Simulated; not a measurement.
# CdO: the cost of one run

Program: an electronic-structure code. Level of theory: reference: DFT, HSE06, plane waves, PAW. These are calculated values, not measurements.

## (1) The system as given

The structure is cubic, space group F-43m (No. 216). Conventional cell: a = 5.071 Å, b = 5.071 Å, c = 5.071 Å, α = 90.00°, β = 90.00°, γ = 90.00°. Cd (site symmetry -43m) has 4 O at 2.20 Å as nearest neighbours. O (site symmetry -43m) has 4 Cd at 2.20 Å as nearest neighbours.

Structure file:

```xyz
2
Lattice="0.0000 2.5357 2.5357 2.5357 0.0000 2.5357 2.5357 2.5357 0.0000" Properties=species:S:1:pos:R:3 pbc="T T T"
Cd    0.0000    0.0000    0.0000
O     1.2679    1.2679    1.2679
```

## (2) The reference run

File input.yaml:

```yaml
crystal:
  lattice:
    - [0.0, 2.535717771, 2.535717771]
    - [2.535717771, 0.0, 2.535717771]
    - [2.535717771, 2.535717771, 0.0]
  atoms:
    - { symbol: Cd, position: [0.0, 0.0, 0.0] }
    - { symbol: O, position: [0.25, 0.25, 0.25] }
kpoints:
  mp_grid: { grid: [4, 4, 4] }
hamiltonian:
  xc: hse06
scf:
  occupations: { method: fermi_dirac, width: 0.02 }
  n_extra_bands: 4
output:
  forces: true
  stress: true
  eigenvalues: true
```

On the command line:

```console
> dft run input.yaml --threads 4 --pin off --max-ram 3686MiB --backend cpu --events-out ev --progress --plain --runs-dir out
```

What time and memory should one allow on 4 threads of Arm Neoverse V2, shared host?

About 2.9 s, with a peak of 0.51 GiB.
